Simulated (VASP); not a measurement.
# CsI in VASP 6.6.1, single-point calculation

INCAR

```
LREAL = Auto
NSW = 0
ISIF = 2
IBRION = -1
LWAVE = .FALSE.
LASPH = .TRUE.
LCHARG = .FALSE.
ENCUT = 520
ISMEAR = -1
IVDW = 10
GGA = PE
SIGMA = 0.02
ISPIN = 2
MAGMOM = 2 -2
PREC = Accurate
EDIFF = 1E-7
NELM = 53
NBANDS = 15
```

KPOINTS

```
KPOINTS created by Atomic Simulation Environment
0
Gamma
6 6 6
0 0 0
```

POSCAR

```
Cs I
 1.0000000000000000
     0.0000000000000000    4.0368702800999996    4.0368702800999996
     4.0368702800999996    0.0000000000000000    4.0368702800999996
     4.0368702800999996    4.0368702800999996    0.0000000000000000
 Cs  I
   1   1
Cartesian
  0.0000000000000000  0.0000000000000000  0.0000000000000000
  4.0368702800999996  4.0368702800999996  4.0368702800999996
```

The recommended PBE PAW datasets give the neutral cell 16 valence electrons.

Command

```
mpirun -np 1 vasp_std
```

Predict the outcome of this run.

It converged. Results: pressure -3.3 GPa; magnetic moment of the cell 0.00 μB.

OSZICAR

```
N       E                     dE             d eps       ncg     rms          rms(c)
DAV:   1     0.962419715541E+02    0.96242E+02   -0.57445E+03   960   0.845E+02
DAV:   2     0.486088444009E+01   -0.91381E+02   -0.83680E+02  1474   0.135E+02
DAV:   3    -0.441751855204E+01   -0.92784E+01   -0.92425E+01  1226   0.489E+01
DAV:   4    -0.457425233252E+01   -0.15673E+00   -0.15671E+00  1182   0.773E+00
DAV:   5    -0.457602501493E+01   -0.17727E-02   -0.17726E-02  1320   0.861E-01    0.684E+00
DAV:   6    -0.539030929118E+01   -0.81428E+00   -0.71911E-01  1072   0.476E+00    0.227E+00
DAV:   7    -0.547218923950E+01   -0.81880E-01   -0.26821E-01  1065   0.310E+00    0.146E+00
DAV:   8    -0.547465049828E+01   -0.24613E-02   -0.19573E-02  1156   0.702E-01    0.823E-01
DAV:   9    -0.548403587208E+01   -0.93854E-02   -0.14910E-02  1086   0.638E-01    0.325E-01
DAV:  10    -0.548836983113E+01   -0.43340E-02   -0.27479E-03  1023   0.317E-01    0.127E-01
DAV:  11    -0.548942968088E+01   -0.10598E-02   -0.52312E-04  1058   0.146E-01    0.671E-02
DAV:  12    -0.548977017536E+01   -0.34049E-03   -0.14382E-04  1023   0.750E-02    0.463E-02
DAV:  13    -0.548994064984E+01   -0.17047E-03   -0.18797E-04   960   0.799E-02    0.770E-03
DAV:  14    -0.548994401066E+01   -0.33608E-05   -0.61992E-06  1268   0.197E-02    0.233E-03
DAV:  15    -0.548994618354E+01   -0.21729E-05   -0.16633E-06   974   0.823E-03    0.107E-03
DAV:  16    -0.548994668796E+01   -0.50442E-06   -0.70619E-07   986   0.566E-03    0.544E-04
DAV:  17    -0.548994672010E+01   -0.32138E-07   -0.45481E-08   911   0.201E-03
   1 F= -.70874461E+01 E0= -.70874461E+01  d E =-.848836E-11  mag=    -0.0000
```

Standard output (part)

```
POSCAR found type information on POSCAR CsI
 POSCAR found :  2 types and       2 ions
|     You have a (more or less) 'small supercell' and for smaller cells       |
|     it is recommended to use the reciprocal-space projection scheme!        |
|     The real-space optimization is not efficient for small cells and it     |
|     is also less accurate ...                                               |
|     Therefore, set LREAL=.FALSE. in the INCAR file.                         |
 LDA part: xc-table for (Slater+PW92), standard interpolation
 POSCAR, INCAR and KPOINTS ok, starting setup
 WAVECAR not read
 entering main loop
```

On sound settings PBE gives a gap of 3.70 eV on its mesh and a pressure of -0.5 GPa for the intended cell.

Run time: the VASP run behind this (2 atoms in its input) took 1.8 min on one MPI rank of Intel Xeon Platinum 8488C. The host was shared with other jobs.
